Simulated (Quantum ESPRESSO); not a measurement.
MgSe in Quantum ESPRESSO: convergence with k mesh

Input of the first run (k mesh 1 × 1 × 1); the others differ in this setting and in those tied to it:

The input pw.in:

```
&CONTROL
  calculation = 'scf'
  prefix = 'pwscf'
  outdir = './tmp'
  pseudo_dir = './pseudo'
  tprnfor = .true.
  tstress = .true.
  disk_io = 'nowf'
/
&SYSTEM
  ibrav = 0
  nat = 2
  ntyp = 2
  ecutwfc = 45
  ecutrho = 360
  nbnd = 14
  occupations = 'smearing'
  smearing = 'mv'
  degauss = 0.00367493
/
&ELECTRONS
  conv_thr = 4d-10
  electron_maxstep = 120
  mixing_beta = 0.5
/
ATOMIC_SPECIES
Mg    24.3050 mg_pbesol_v1.4.uspp.F.UPF
Se    78.9710 se_pbesol_v1.uspp.F.UPF
CELL_PARAMETERS angstrom
   3.0541022600    0.0000000000    0.0000000000
   0.0000000000    3.1121116000    0.0000000000
   0.0000000000    0.0000000000    4.8771131200
ATOMIC_POSITIONS crystal
Mg     0.0000000000    0.0000000000    0.0000000000
Se     0.0000000000    0.5000000000    0.5000000000
K_POINTS automatic
1 1 1 0 0 0
```

Potentials or basis: GBRV 1.5 PBEsol.

Launch:

```console
$ OMP_NUM_THREADS=1 pw.x -in pw.in > pw.out
```

The cell was built by a generator and needn't be a form met in nature.

Hardware: 1 thread of Arm Neoverse V2, on a shared host.

```tsv
k mesh	energy less the tightest run, at zero smearing (meV/atom)	pressure (GPa)	SCF cycles	CPU time (s)	peak memory (GiB)
1 × 1 × 1	1230.18	10.00	16	10	0.16
3 × 3 × 2	-169.39	-4.58	10	9.5	0.16
4 × 4 × 3	-129.36	-4.57	13	14	0.17
5 × 5 × 4	-45.50	-2.33	9	14	0.17
7 × 7 × 4	20.05	-1.61	10	21	0.18
8 × 8 × 5	17.44	-2.09	10	28	0.19
9 × 9 × 6	11.60	-2.17	9	32	0.2
11 × 11 × 7	3.62	-2.21	9	45	0.21
13 × 13 × 8	0.00	-2.19	9	69	0.25
```

Against the tightest run, the pressure stays within 0.1 GPa from 9 × 9 × 6 on. Not settled before the last step: the energy (to 1 meV/atom). Meshes of other sizes hit other points, so gaps and Fermi surfaces needn't settle smoothly. The tightest run that finished is the yardstick and may itself not be fully converged.

The version of Quantum ESPRESSO was 7.5.
